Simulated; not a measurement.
**What DFT gives for RuS2**

```
CELL_PARAMETERS angstrom
1.67314 2.96023 0.00639
-1.68006 2.96422 0.01314
-0.00918 0.01533 4.62635
ATOMIC_POSITIONS crystal
Ru 0.00482 0.97734 0.02855
S 0.32917 0.38532 0.25871
S 0.67877 0.67885 0.77304
```

The numbers come from plane-wave PAW DFT: LDA, no spin polarisation, 420 eV, 6×6×4 (shifted by 0, 0.5, 0 steps) k points, fermi-dirac occupations (width 0.0519 eV). Nothing was relaxed.

- Charges: Bader charges in e: Ru +0.57, S -0.33 to -0.25. In the mean Ru gives up most and S takes most.
- Electronic structure: It is a metal, with about 3 states/eV a cell as the mean within 0.25 eV of the Fermi level, mostly Ru d (48 %) and S p (46 %).
- Formation energy: -0.06 eV an atom against the elements' usual phases (free molecules for gases, crystals otherwise, with no correction for O₂ or N₂), so it is bound against them; other compounds may still compete. Relaxing would lower it.
- Stress: The pressure is 22.1 GPa (compression positive), so with the atoms held at these fractions the cell would first expand; the forces are large, so a full relaxation may end otherwise. The principal stresses 11.6, 13.9, 40.9 GPa differ, so its shape would change too.

Origin: a cell with some sites substituted, so it need not be a known compound. Caveats: many states at the Fermi level without spin polarisation, so a magnetic state may lie lower; the k mesh is coarse if the cell is a metal; atoms or cell far from equilibrium.

Timing: the run behind this (3 atoms in its input) needed 33 s (wall time) on 2 threads (processor not recorded). The program was a development build.
